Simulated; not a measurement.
Relaxed sheet of Mn2NF2 (a trial structure of the M2XT2 fcc type):

```yaml
crystal:
  lattice:
    - [3.01193, 0.00000, 0.00000]
    - [-1.50597, 2.60841, 0.00000]
    - [0.00000, 0.00000, 34.00000]
  periodic: [true, true, false]
  atoms:
    - { symbol: Mn, position: [0.33333, 0.66667, 0.53297] }
    - { symbol: Mn, position: [0.66667, 0.33333, 0.46703] }
    - { symbol: N, position: [0.00000, 0.00000, 0.50000] }
    - { symbol: F, position: [0.66667, 0.33333, 0.56762] }
    - { symbol: F, position: [0.33333, 0.66667, 0.43238] }
```

These are results of DFT PBE+D3(BJ), scalar-relativistic, plane waves, PAW, not measurements. Cutoff 420 eV; k points 15×15×1 on the computed 5-atom cell (Γ-centred); Gaussian smearing, width 0.10 eV; collinear spin from starting moments 3.44 3.44 0 0 0 μB. The sheet is isolated along c (Coulomb cut-off).

Atoms relax at each strain; stress is positive in compression. Unstrained: gap none (metal or semimetal), thickness 4.598 Å.

**Question.** Which strain in the plane gives ΔE (meV/cell) = 53.6, σxx (N/m) = -4.00, σyy (N/m) = -0.46?

**Answer.** Strain along x (y held) of +5 %. Stress that grows in proportion gives ΔE = ½σεA, with A = 7.86 Å² unstrained, so ε is about +5.5 %; negative stress means stretching. The gap is then none (metal or semimetal).

Moments started parallel, and an antiferromagnetic order may lie lower. An atom lies near a switch of its D3 coefficient C6 between reference coordination numbers, so the dispersion energy changes steeply there and can make or shift the minimum. Semilocal functionals without U can misjudge the magnetic state of such a slab.

Wall-clock times with 5 atoms in the input, where recorded: PBE+D3(BJ) cell relaxation, 24 s on 4 threads of Intel Xeon Platinum 8259CL (Skylake/Cascade Lake); PBE+D3(BJ) relaxation (3 runs), 1.9 to 2.2 min each on 2 threads (processor not recorded). The times give a sense of scale, and aren't a controlled comparison. Some hosts were shared, so the times are rough. The program was a development build.
